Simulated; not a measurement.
What a trial cell of B2P3 relaxes into

These are results of DFT PBE, scalar-relativistic, plane waves, PAW, not measurements. Cutoff 420 eV, Gaussian smearing, Γ-centred meshes. Cell and atoms relax first on a coarse mesh, the cell is then made exact in the group found at 0.06 to 0.08 Å, and last on a converged mesh; the steps can't lower the symmetry of their start. No spin polarisation.

The guess for B2P3 was proposed by analogy with related compounds (P-3m1, No. 164). Its size is a guess.

```cif
data_structure
_symmetry_space_group_name_H-M 'P 1'
_symmetry_Int_Tables_number 1
_cell_length_a 3.2500
_cell_length_b 3.2500
_cell_length_c 15.3000
_cell_angle_alpha 90.000
_cell_angle_beta 90.000
_cell_angle_gamma 120.000
_cell_volume 139.96
loop_
_atom_site_label
_atom_site_type_symbol
_atom_site_fract_x
_atom_site_fract_y
_atom_site_fract_z
_atom_site_occupancy
B1 B 0.33333 0.66667 0.16800 1
B2 B 0.00000 0.00000 0.33900 1
B3 B 0.66667 0.33333 0.83200 1
B4 B 0.00000 0.00000 0.66100 1
P1 P 0.33333 0.66667 0.03900 1
P2 P 0.00000 0.00000 0.21000 1
P3 P 0.66667 0.33333 0.38200 1
P4 P 0.66667 0.33333 0.96100 1
P5 P 0.00000 0.00000 0.79000 1
P6 P 0.33333 0.66667 0.61800 1
```

Formation energies are uncorrected and refer to the elements' standard structures at the same level. The references include black phosphorus.

**Question.** Describe the relaxed structure.

**Answer.** The symmetry stays P-3m1 (No. 164). The volume per atom shrinks by 9.2 %, from 14.0 to 12.7 Å³. The shortest distance goes from 1.97 Å (B–P) to 1.96 Å (B–P). Conventional cell: a = 3.216 Å, c = 14.178 Å. Around B on its first site lie 4 P at 1.97–2.00 Å; B on its second site is surrounded by 4 P at 1.96–1.98 Å; P on its first site is surrounded by 1 B at 2.00 Å and 3 P at 2.25 Å; around P on its second site lie 4 B at 1.97–1.98 Å; P on its third site has 3 B at 1.96 Å.

```cif
data_structure
_symmetry_space_group_name_H-M 'P-3m1'
_symmetry_Int_Tables_number 164
_cell_length_a 3.2163
_cell_length_b 3.2163
_cell_length_c 14.1784
_cell_angle_alpha 90.000
_cell_angle_beta 90.000
_cell_angle_gamma 120.000
_cell_volume 127.02
loop_
_atom_site_label
_atom_site_type_symbol
_atom_site_symmetry_multiplicity
_atom_site_Wyckoff_symbol
_atom_site_fract_x
_atom_site_fract_y
_atom_site_fract_z
_atom_site_occupancy
B1 B 2 d 0.33333 0.66667 0.18537 1
B2 B 2 c 0.00000 0.00000 0.37051 1
P1 P 2 d 0.33333 0.66667 0.04452 1
P2 P 2 c 0.00000 0.00000 0.23098 1
P3 P 2 d 0.66667 0.33333 0.41575 1
```

**Question.** How does it come out in energy, and is it a metal?

**Answer.** The formation energy is −0.07 eV/atom and the gap on the 12×12×4 mesh of the 10-atom cell is 0 eV (a metal).

The last run used Gaussian smearing of 0.10 eV. No dispersion correction is applied, so the spacing and binding between layers, chains or molecules are poorly described. The reference form of P is held partly by dispersion forces, which this level lacks. Symmetry constrained the relaxation, so the result can be a saddle point. Another cell of the same search, in P3m1, lies 157 meV/atom lower, so this cell isn't the stable form at this level.

Run times: 3 of the runs behind this (PBE cell relaxation; inputs of 10 atoms) needed 12 s to 1.9 min of wall time each, on one thread of Intel Xeon Platinum 8488C (Sapphire Rapids). Launch command: `dft run input.yaml --threads 1 --pin off --max-ram 2560MiB --backend cpu --events-out ev --progress --plain --runs-dir out`. The hosts were shared with other jobs. The program was a development build.
